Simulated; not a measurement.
# AlGaAs2 (zincblende [001] superlattice) (Pmm2): band gap by G0W0 on PBEsol

Wanted: the gap of AlGaAs2 (zincblende [001] superlattice) (Pmm2) with a many-body correction, and the time that it takes.

Program: an electronic-structure code. Level of theory: PBEsol, then G0W0 on it, plane waves, PAW. Results are calculated unless marked as measured.

The structure was built from a prototype and need not be the compound's stable phase.

## Step 1: The starting structure

It takes space group P-4m2 (No. 115, tetragonal). The conventional cell has a = 4.000 Å, b = 4.000 Å, c = 11.315 Å, α = 90.00°, β = 90.00°, γ = 90.00°. Nearest to Ga lie 4 As at 2.45 Å. As has 4 Ga at 2.45 Å nearest. Nearest to As lie 2 Al at 2.45 Å and 2 Ga at 2.45 Å. Nearest to Al lie 4 As at 2.45 Å. As has 4 Al at 2.45 Å nearest. It derives from GaAs. Farther neighbours are not listed. That group holds within 0.01 Å; judged at 0.001 Å it is Pmm2 (No. 25).

The start is a generated structure, not a measured one. The default PAW set here is soft_2. Its files were made with PBE.

## Step 2: Relaxation

The structure is relaxed first.

This step: DFT, PBEsol, plane waves, PAW.

Input file input.yaml:

```yaml
crystal:
  lattice:
    - [4.0002798379, 0.0, 0.0]
    - [0.0, 4.0002798379, 0.0]
    - [0.0, 0.0, 11.3145044553]
  atoms:
    - { symbol: Ga, position: [0.0, 0.0, 0.0625784391] }
    - { symbol: As, position: [0.5, 0.0, 0.1874215609] }
    - { symbol: Ga, position: [0.5, 0.5, 0.3122646826] }
    - { symbol: As, position: [0.0, 0.5, 0.4371078043] }
    - { symbol: Al, position: [0.0, 0.0, 0.561950926] }
    - { symbol: As, position: [0.5, 0.0, 0.6871078043] }
    - { symbol: Al, position: [0.5, 0.5, 0.8122646826] }
    - { symbol: As, position: [0.0, 0.5, 0.9374215609] }
kpoints:
  mp_grid: { grid: [6, 6, 2] }
hamiltonian:
  xc: pbesol
scf:
  occupations: { method: fermi_dirac, width: 0.02 }
relax:
  f_tol: 0.015
  max_steps: 100
  cell: {}
```

The run is started by

```sh
$ dft run input.yaml --threads 3 --pin off --max-ram 92160MiB --backend cuda --events-out ev --progress --plain --runs-dir out --devices 1 --max-vram 13GiB  # rebuilt from the run's record
```

Numbers of over 12 decimals in the logs are rounded to 6 here.

The program printed:

```text
GPUs: using 1 of 1 available (devices: 1).
Engine: dft, x86_64-unknown-linux-gnu
Pseudopotentials: kind: paw
Pseudopotential: Ga, paw, valence charge 13, recommended cutoff 420 eV (normal), Ga.paw
Pseudopotential: As, paw, valence charge 15, recommended cutoff 420 eV (normal), As.paw
Pseudopotential: Al, paw, valence charge 3, recommended cutoff 420 eV (normal), Al.paw
Functional definition: PBEsol
  exchange = pbesol_x
  correlation = pbesol_c
device memory: the entry about to start is reckoned to put 2.9 GiB on a device that reports 54.7 GiB free (of which the cap on the GPU budget leaves the run 13.0 GiB)
GPU FFT provider: cuFFT
GPU libraries: cuBLAS 13.8.2, cuFFT 12.4.0, cuSOLVER 12.3.4
Crystal: 8 atoms, lattice volume = 181.057 Å³
Basis set: ecut = 420 eV, 3549 PW (Γ), exchange–correlation on 54×54×160 points (8 copies of the dense FFT grid, shifted against one another)
Bands: 56, of which v1, the nominal top of the filled ones, is band 46 counted from 1 (45 counted from 0)
Symmetry: 4 space group operations
Space group: Pmm2 (ITA 25), of the structure as read, at distance tolerance 5.7e-5 Å
k-points: 32 of 72
Non-local potential: Ga, projectors of the file, l = 0: 2, l = 1: 2, l = 2: 3, l = 3: 1
Non-local potential: As, projectors of the file, l = 0: 2, l = 1: 2, l = 2: 3, l = 3: 1
Non-local potential: Al, projectors of the file, l = 0: 2, l = 1: 2, l = 2: 1
PAW form: soft (Blöchl's): semilocal exchange-correlation on the pseudo side does not see the compensation charge
PAW frozen core: Ga, regenerated for the run's functional, and the local potential with it (the file was generated under x = pbe(κ = 0.804, μ = 0.219515), c = pbe(β = 0.066725))
PAW frozen core: As, regenerated for the run's functional, and the local potential with it (the file was generated under x = pbe(κ = 0.804, μ = 0.219515), c = pbe(β = 0.066725))
PAW frozen core: Al, regenerated for the run's functional, and the local potential with it (the file was generated under x = pbe(κ = 0.804, μ = 0.219515), c = pbe(β = 0.066725))
PAW one-centre angular grid: Ga, 590 points (default); XC on 64 Gauss nodes
PAW one-centre angular grid: As, 590 points (default); XC on 64 Gauss nodes
PAW one-centre angular grid: Al, 110 points (default); XC on 64 Gauss nodes
Initial density: superposition of atomic densities (neutral atoms: chi_scale 0, normalization atom), corrected by the library's trained network
Initial wavefunctions: pseudopotential atomic-orbital guess
GPU buffer pool allocated for 58320 grid points (all kernels)
GPU transforms: local potential and band sums: pruned to the plane-wave sphere, on 27×27×75
Functional: x = pbesol(κ = 0.804, μ = 0.123457), c = pbesol(β = 0.046)
SCF iter   1: F=—  HF=-27790.569614 eV  |F-HF|=—  |Δ(HF+E_count)|=         —  Δρ=2.87e-3  dr2=2.70e-2  ethr=1.77e-3  ⟨swp⟩=6.5  Hψ=6797  notcnv=0  defer=2
preconditioner: auto → Resta (q_TF=auto, 2.437 Å⁻¹)  ε∞=3.5  [insulator: Δε(μ)=1.084 eV  Ē_g=12.504 eV  σ=0.020 eV  W_gap=1.00  n_scr=48 (ndim 8)  ℏωp=19.9 eV  f_vac=0.037  D(μ)=0.00/eV (n_scr^D=0)  ε∞_Penn≈3.5]
SCF iter   2: F=—  HF=-27790.560138 eV  |F-HF|=—  |Δ(HF+E_count)|=   9.48e-3  Δρ=1.59e-3  dr2=7.24e-3  ethr=2.93e-5  ⟨swp⟩=3.1  Hψ=3749  notcnv=0  defer=127
SCF iter   3: F=—  HF=-27790.559393 eV  |F-HF|=—  |Δ(HF+E_count)|=   7.45e-4  Δρ=5.48e-4  dr2=1.05e-3  ethr=7.87e-6  ⟨swp⟩=2.0  Hψ=2671  notcnv=0  defer=127
SCF iter   4: F=—  HF=-27790.559504 eV  |F-HF|=—  |Δ(HF+E_count)|=   1.11e-4  Δρ=2.20e-4  dr2=1.45e-4  ethr=1.14e-6  ⟨swp⟩=2.0  Hψ=2501  notcnv=0  defer=127
SCF iter   5: F=—  HF=-27790.559216 eV  |F-HF|=—  |Δ(HF+E_count)|=   2.88e-4  Δρ=1.15e-4  dr2=1.94e-5  ethr=1.57e-7  ⟨swp⟩=2.0  Hψ=2496  notcnv=0  defer=127
SCF iter   6: F=—  HF=-27790.559657 eV  |F-HF|=—  |Δ(HF+E_count)|=   4.41e-4  Δρ=2.32e-5  dr2=1.01e-6  ethr=2.11e-8  ⟨swp⟩=2.0  Hψ=2495  notcnv=0  defer=127
SCF iter   7: F=—  HF=-27790.559658 eV  |F-HF|=—  |Δ(HF+E_count)|=   8.56e-7  Δρ=6.07e-6  dr2=1.15e-7  ethr=1.10e-9  ⟨swp⟩=2.0  Hψ=2657  notcnv=0  defer=127
SCF iter   8: F=-27790.559658 eV  HF=-27790.559658 eV  |F-HF|=3.15e-9  |Δ(HF+E_count)|=   6.86e-8  Δρ=2.13e-6  dr2=7.85e-9  ethr=1.09e-10  ⟨swp⟩=4.0  Hψ=6333  notcnv=0
SCF 1 converged in 8 iterations: F = -27790.559658 eV  dr2 = 7.85e-9
  greatest PAW one-centre occupation: 0.999 electrons in one spin orbital (limit 2), on the As atom at site 1 (counted from 0), in its partial waves of l = 2
relax step   1: F+E_penalty+E_count = -27790.55965764 eV  Δ(F+E_penalty+E_count) = +0.000e0 eV  max|allowed force component| = 3.560e-2 eV/Å  Δτ_max = 0.0000 Å  P = +0.378 GPa  Ω = 181.057 Å³  (8 SCF iters, dr2 threshold 1.00e-7 eV, accepted)
[...]
relax step   2: F+E_penalty+E_count = -27790.56100424 eV  Δ(F+E_penalty+E_count) = -1.347e-3 eV  max|allowed force component| = 6.565e-3 eV/Å  Δτ_max = 0.0058 Å  P = +0.032 GPa  Ω = 181.922 Å³  energy of the carried Pulay correction = -1.546e-4 eV  (5 SCF iters, dr2 threshold 5.00e-7 eV, accepted)
[...]
relax step   3: F+E_penalty+E_count = -27790.56102540 eV  Δ(F+E_penalty+E_count) = -2.116e-5 eV  max|allowed force component| = 1.957e-3 eV/Å  Δτ_max = 0.0017 Å  P = -0.005 GPa  Ω = 182.020 Å³  energy of the carried Pulay correction = -1.721e-4 eV  (5 SCF iters, dr2 threshold 1.00e-8 eV, accepted)
[...]
relax step   4: F+E_penalty+E_count = -27790.56119558 eV  Δ(F+E_penalty+E_count) = -1.702e-4 eV  max|allowed force component| = 1.959e-3 eV/Å  Δτ_max = 0.0000 Å  P = -0.004 GPa  Ω = 182.020 Å³  stress off target by 5.22e-3 GPa  SCF on the basis re-selected at this cell (its energy is not comparable with the rows above)  (5 SCF iters)
basis re-selected at this cell: Δ(F+E_penalty+E_count) = -1.702e-4 eV, ΔP = +0.001 GPa vs the last step (what re-selecting the basis moved, of the pressure what is left beyond the Pulay correction that the steps carried, after the strain that the cell walked since its last selection, with what the two solves' SCF thresholds leave and, on support functions, any second-order correction that the steps lacked; it is no m [...]
SCF converged after 5 iterations
Free energy (F): -27790.561196 eV
Harris-Foulkes:  -27790.561196 eV  (|F-HF|=5.46e-11)
Internal energy: -27790.561196 eV  (E = F + TS)
E sigma→0 (E₀):  -27790.561196 eV
Fermi energy:    7.644878 eV
--- Per-component energies (eV) ---
  E_band       = -1188.103951
  E_kinetic    = 691.774051
  E_local      = -13454.555558  (includes V_loc(G=0)·N_el)
  E_nonlocal   = -1799.574438
  E_hartree    = 6887.013678
  E_xc         = -530.177926
  E_vxc        = -491.194515  (∫ρ·V_xc dr)
  E_paw        = -11982.381126  (= ΣΔE_a)
  E_vpaw       = 91.419088  (= ΣTr[D̂ρ^β])
  E_aug_tail   = -0.000252  (compensation charges beyond the density's cutoff)
  E_ewald      = -7608.289572
  E_core_change = 5.629948  (= ΣΔE_core)
  E_smearing   = -0.000000  (= −TS)
  E_closure    = 0.000000  (closes the sum)
  Σ components = -27790.561196   (vs F -27790.561196, Δ=0.00e0)
--- Forces (eV/Å), atoms counted from 1 ---
  atom   1  Ga     0.00000000     0.00000000     0.00032848
  atom   2  As     0.00000000     0.00000000    -0.00062667
  atom   3  Ga     0.00000000     0.00000000    -0.00089408
  atom   4  As     0.00000000     0.00000000    -0.00113052
  atom   5  Al     0.00000000     0.00000000    -0.00081865
  atom   6  As     0.00000000     0.00000000    -0.00001878
  atom   7  Al     0.00000000     0.00000000     0.00120085
  atom   8  As     0.00000000     0.00000000     0.00195948
  max |Σ_I F_I| component: 1.05e-7 eV/Å
--- Stress (GPa, compression-positive) ---
       -0.002676       0.000000       0.000000
        0.000000      -0.005072       0.000000
        0.000000       0.000000      -0.005217
  P = ⅓ Tr σ = -0.0043 GPa (-0.043 kbar)
--- Band table (eV; the first three rows and the last of 32) ---
  k-point 0: bands = [... 42 lower, 5.5777, 7.0991, 7.0992, 7.1007, 8.1678, 8.4303, 8.8958, 9.3795, ... 6 higher]
  k-point 1: bands = [... 42 lower, 6.3896, 6.3897, 6.6369, 6.6371, 8.4807, 8.7988, 9.3137, 9.3709, ... 6 higher]
  k-point 2: bands = [... 42 lower, 5.6760, 5.6951, 6.5137, 7.0100, 8.8166, 9.2986, 9.7720, 9.9837, ... 6 higher]
  k-point 31: bands = [... 42 lower, 4.2591, 4.2942, 4.3167, 4.3394, 9.2681, 9.4978, 9.5920, 9.8224, ... 6 higher]
--- Relaxed structure (3 steps of the walk, 3 accepted, 1 SCFs on fresh bases) ---
  F+E_penalty+E_count = -27790.56119558 eV   max|allowed force component| = 1.959e-3 eV/Å   (the final SCF, on the basis selected at the relaxed cell)
  cell:  # Å, volume = 182.0195 Å³
    - [4.012032, 0.0, 0.0]
    - [0.0, 4.012109, 0.0]
    - [0.0, 0.0, 11.307871]
  atoms:
    - { symbol: Ga, position: [0.0, 0.0, 0.062657] }
    - { symbol: As, position: [0.5, 0.0, 0.187274] }
    - { symbol: Ga, position: [0.5, 0.5, 0.311880] }
    - { symbol: As, position: [0.0, 0.5, 0.436949] }
    - { symbol: Al, position: [0.0, 0.0, 0.561923] }
    - { symbol: As, position: [0.5, 0.0, 0.687261] }
    - { symbol: Al, position: [0.5, 0.5, 0.812596] }
    - { symbol: As, position: [0.0, 0.5, 0.937576] }
```

The job ended after 13 s (1 × NVIDIA H100 80GB HBM3 (shared by 6 runs) with 3 threads of AMD EPYC 7R13 (Zen 3), shared host; peak memory 1 GiB; 23 s of CPU time).

Relaxation path:

```csv
step,energy less that of the first step (eV),largest force component (eV/Å),pressure (GPa),volume (Å³)
1,0.0000,0.0356,0.38,181.06
2,-0.0013,0.0066,0.03,181.92
3,-0.0014,0.0020,-0.01,182.02
4*,-0.0015,0.0020,0.00,182.02
```

Relaxation steps marked * repeat the geometry before them on a plane-wave basis chosen anew for their cell, so energy and pressure can jump there.

Forces are held to the 4 operations that the run works with; a distortion that breaks them can't arise in this run.

```csv
cell as run,before,after,change
a (Å),4.000,4.012,+0.3 %
b (Å),4.000,4.012,+0.3 %
c (Å),11.315,11.308,-0.1 %
volume (Å³/atom),22.63,22.75,+0.5 %
```

The program's warnings for this run: band table not solved further.

## Step 3: The PBEsol band structure

Levels along a band path and on the mesh show where this functional puts the band edges.

Input file input.yaml:

```yaml
crystal:
  lattice:
    - [4.0120320543, 0.0, 0.0]
    - [0.0, 4.0121092256, 0.0]
    - [0.0, 0.0, 11.3078709731]
  atoms:
    - { symbol: Ga, position: [0.0, 0.0, 0.0626570106] }
    - { symbol: As, position: [0.5, 0.0, 0.1872739723] }
    - { symbol: Ga, position: [0.5, 0.5, 0.3118804837] }
    - { symbol: As, position: [0.0, 0.5, 0.4369493004] }
    - { symbol: Al, position: [0.0, 0.0, 0.5619231125] }
    - { symbol: As, position: [0.5, 0.0, 0.6872612803] }
    - { symbol: Al, position: [0.5, 0.5, 0.8125963987] }
    - { symbol: As, position: [0.0, 0.5, 0.9375759023] }
kpoints:
  mp_grid: { grid: [6, 6, 2] }
  band_path:
    path:
      - [[0.0, 0.0, 0.0], [0.5, 0.0, 0.0], [0.5, 0.5, 0.0], [0.0, 0.5, 0.0], [0.0, 0.0, 0.0], [0.0, 0.0, 0.5], [0.5, 0.0, 0.5], [0.5, 0.5, 0.5], [0.0, 0.5, 0.5], [0.0, 0.0, 0.5]]
      - [[0.5, 0.0, 0.0], [0.5, 0.0, 0.5]]
      - [[0.0, 0.5, 0.0], [0.0, 0.5, 0.5]]
      - [[0.5, 0.5, 0.0], [0.5, 0.5, 0.5]]
    npoints: 10
hamiltonian:
  xc: pbesol
scf:
  occupations: { method: fermi_dirac, width: 0.02 }
  n_extra_bands: 6
output:
  eigenvalues: true
  forces: true
  stress: true
  write_density: true
  write_potential: true
  elf: true
  volumetric_format: npy
```

The program printed:

```text
Warning: 4 symmetry operations that the atoms keep within the bar at which the run's group was sought (crystal.symmetry.tolerance 1.0e-5, or twice it) were not taken beside the 4 unitary ones that the detection took (of a slab, those that keep its plane). If the more symmetric cell is meant, write the vectors of crystal.lattice to more decimals, or, with the positions in fractional coordinates, give it by lengths and [...]
[...]
GPUs: using 1 of 1 available (devices: 1).
[...]
GPU FFT provider: cuFFT
GPU libraries: cuBLAS 13.8.2, cuFFT 12.4.0, cuSOLVER 12.3.4
Crystal: 8 atoms, lattice volume = 182.020 Å³
Basis set: ecut = 420 eV, 3549 PW (Γ), exchange–correlation on 54×54×160 points (8 copies of the dense FFT grid, shifted against one another)
Bands: 52, of which v1, the nominal top of the filled ones, is band 46 counted from 1 (45 counted from 0)
Symmetry: 4 space group operations
[...]
k-points: 32 of 72
[...]
GPU buffer pool allocated for 58320 grid points (all kernels)
[...]
SCF iter   1: F=—  HF=-27790.571308 eV  |F-HF|=—  |Δ(HF+E_count)|=         —  Δρ=2.88e-3  dr2=2.74e-2  ethr=1.77e-3  ⟨swp⟩=6.6  Hψ=6279  notcnv=0
[...]
SCF iter   8: F=-27790.561196 eV  HF=-27790.561196 eV  |F-HF|=2.43e-9  |Δ(HF+E_count)|=   5.36e-8  Δρ=2.05e-6  dr2=6.88e-9  ethr=7.59e-11  ⟨swp⟩=8.0  Hψ=13666  notcnv=0
SCF 1 converged in 8 iterations: F = -27790.561196 eV  dr2 = 6.88e-9
[...]
NSCF: frozen V_eff on 124 k-points
SCF converged after 8 iterations
Free energy (F): -27790.561196 eV
[...]
Internal energy: -27790.561196 eV  (E = F + TS)
E sigma→0 (E₀):  -27790.561196 eV
Fermi energy:    7.644878 eV
[...]
--- Forces (eV/Å), atoms counted from 1 ---
  atom   1  Ga     0.00000000    -0.00000000     0.00033079
  atom   2  As     0.00000000     0.00000000    -0.00062657
  atom   3  Ga     0.00000000    -0.00000000    -0.00089617
  atom   4  As     0.00000000    -0.00000000    -0.00113798
  atom   5  Al    -0.00000000     0.00000000    -0.00082181
  atom   6  As    -0.00000000    -0.00000000    -0.00001788
  atom   7  Al    -0.00000000    -0.00000000     0.00120380
  atom   8  As    -0.00000000    -0.00000000     0.00196577
  max |Σ_I F_I| component: 4.01e-8 eV/Å
--- Stress (GPa, compression-positive) ---
       -0.002749       0.000000      -0.000000
        0.000000      -0.005145      -0.000000
       -0.000000      -0.000000      -0.005282
  P = ⅓ Tr σ = -0.0044 GPa (-0.044 kbar)
--- Band table (eV; the first three rows and the last of 32) ---
  k-point 0: bands = [... 42 lower, 5.5777, 7.0991, 7.0992, 7.1007, 8.1678, 8.4304, 8.8958, 9.3795, ... 2 higher]
  k-point 1: bands = [... 42 lower, 6.3896, 6.3897, 6.6369, 6.6370, 8.4808, 8.7988, 9.3137, 9.3709, ... 2 higher]
  k-point 2: bands = [... 42 lower, 5.6760, 5.6951, 6.5137, 7.0100, 8.8167, 9.2986, 9.7720, 9.9837, ... 2 higher]
  k-point 31: bands = [... 42 lower, 4.2591, 4.2942, 4.3167, 4.3394, 9.2681, 9.4978, 9.5921, 9.8224, ... 2 higher]
```

Wall time 9.7 s (1 × NVIDIA H100 80GB HBM3 (shared by 6 runs) with 3 threads); peak memory 1.1 GiB; 12 s of CPU time.

The column dr2 measures how far the density is from self-consistency, as an energy; F and HF (Harris–Foulkes) agree once it is small.

Numbers from this step:

| Quantity | Value |
| --- | --- |
| pressure | -0.004392 GPa |
| filled bands | 46 |
| gap | 1.067 eV |
| valence top at | Γ |
| conduction bottom at | Γ |
| least direct gap | 1.067 eV |

Over mesh and path the gap is 1.067 eV, direct, at k = Γ. The program's warnings for this run: near symmetry operations not taken.

The electronic bands at the labelled points (eV, zero at the top of the highest nominally filled band):

```csv
point,band 43,band 44,band 45,band 46,band 47,band 48,band 49,band 50
Γ,-1.52,0.00,0.00,0.00,1.07,1.33,1.80,2.28
halfway,-1.30,-1.28,-1.18,-0.22,1.96,2.35,2.58,3.01
X,-0.98,-0.97,-0.97,-0.96,1.42,1.45,3.04,3.04
halfway,-2.27,-2.26,-1.74,-1.74,2.64,2.65,3.05,3.14
S,-2.42,-2.41,-2.41,-2.41,1.32,1.35,1.88,1.88
halfway,-2.27,-2.26,-1.74,-1.74,2.64,2.65,3.05,3.14
Y,-0.98,-0.97,-0.97,-0.96,1.42,1.45,3.04,3.04
halfway,-1.30,-1.28,-1.18,-0.22,1.96,2.35,2.58,3.01
Γ,-1.52,0.00,0.00,0.00,1.07,1.33,1.80,2.28
halfway,-1.08,-0.66,-0.17,-0.17,1.34,1.69,1.85,2.03
Z,-0.71,-0.71,-0.46,-0.46,1.38,1.70,2.21,2.27
halfway,-0.68,-0.60,-0.54,-0.49,1.63,2.09,2.30,2.44
U,-1.10,-1.06,-1.00,-0.98,2.16,2.22,2.76,2.79
halfway,-1.84,-1.83,-1.80,-1.80,2.11,2.17,2.46,2.49
R,-2.84,-2.81,-2.78,-2.76,2.17,2.40,2.49,2.72
halfway,-1.84,-1.83,-1.80,-1.80,2.11,2.17,2.46,2.49
T,-1.10,-1.06,-1.00,-0.98,2.16,2.22,2.76,2.79
halfway,-0.68,-0.60,-0.54,-0.49,1.63,2.09,2.30,2.44
Z,-0.71,-0.71,-0.46,-0.46,1.38,1.70,2.21,2.27
jump to X,-0.98,-0.97,-0.97,-0.96,1.42,1.45,3.04,3.04
halfway,-1.11,-1.07,-0.99,-0.97,1.75,1.78,2.96,2.97
U,-1.10,-1.06,-1.00,-0.98,2.16,2.22,2.76,2.79
jump to Y,-0.98,-0.97,-0.97,-0.96,1.42,1.45,3.04,3.04
halfway,-1.11,-1.07,-0.99,-0.97,1.75,1.78,2.96,2.97
T,-1.10,-1.06,-1.00,-0.98,2.16,2.22,2.76,2.79
jump to S,-2.42,-2.41,-2.41,-2.41,1.32,1.35,1.88,1.88
```

ELF in the ca plane at fractional y = 0.000, with atoms of Ga and As and Al within 0.2 Å of it. It is the smooth field of the valence electrons, not physical close to the nuclei.

Values, 6 rows by 16 columns, each cell a mean:
```
0.17 0.14 0.39 0.35 0.10 0.02 0.09 0.29 0.14 0.30 0.66 0.40 0.12 0.03 0.08 0.24
0.26 0.49 0.71 0.60 0.44 0.10 0.04 0.13 0.31 0.80 0.79 0.62 0.46 0.13 0.04 0.13
0.19 0.61 0.43 0.32 0.61 0.26 0.03 0.03 0.25 0.67 0.43 0.31 0.62 0.33 0.03 0.03
0.22 0.63 0.52 0.41 0.59 0.23 0.03 0.04 0.27 0.72 0.53 0.41 0.61 0.29 0.03 0.04
0.25 0.37 0.66 0.58 0.33 0.06 0.05 0.18 0.28 0.74 0.83 0.62 0.37 0.08 0.05 0.17
0.14 0.12 0.31 0.24 0.06 0.02 0.10 0.32 0.12 0.18 0.51 0.28 0.06 0.02 0.09 0.25
```
Columns run along c (11.3 Å), rows up along a (4.0 Å). Atoms in or near the plane, at fractional coordinates: Ga at (0.06, 0.00), As at (0.19, 0.50), Al at (0.56, 0.00), As at (0.69, 0.50).

Electrostatic potential energy in the ca plane at fractional y = 0.000, with atoms of Ga and As and Al within 0.2 Å of it. With pseudopotentials it is smooth inside the atoms' cores, unlike the true potential.

Ten even steps from '0' (-15 eV) to '9' (11 eV), each cell a mean:
```
00002799999999851452378999999985
30015788999999873112578999999997
76566546899999987556654689999998
98863332489999998886334258999999
99852896279999999985389627999999
99843997279999999984499727999999
99862673389999999985257337999999
87775223689999988776532378999999
53236778899999975324677899999998
10003789999999862231478999999986
00001799999999842563268999999985
```
Columns run along c (11.3 Å; values clipped at the 3rd and 97th percentile), rows up along a (4.0 Å). Atoms in or near the plane, at fractional coordinates: Ga at (0.06, 0.00), As at (0.19, 0.50), Al at (0.56, 0.00), As at (0.69, 0.50).

(Continued in part 2 of 2.)

[Paths, hosts, dates, memory and timing lines, banners, echoed tables and standing remarks are left out of the program output.]

[Logs are printed without paths, hosts, clocks, repeated set-up lines and the standing remarks that a program may print on its own settings, such as how far it seeks lower states.]

[Runs of the session that timed out or met a known fault of the program may be left out.]

[Cells called generated may have been cut or substituted from an entry of the Crystallography Open Database or the Materials Project.]

[Hosts, paths, dates, database ids (printed as entryN), source tags and the programs' standing remarks are cut or masked in the printed files.]

[Where an RPA ε∞ is given, it is that of the G0W0 mesh and is not shown converged in it. Names of k-points follow the symmetry that the program found, which can be lower than the space group named. Band edges on a path are those of the sampled points; other points can move an edge, and change direct to indirect where valleys lie close.]

[Hybrid gaps are those of their k-mesh and are not shown converged in it.]
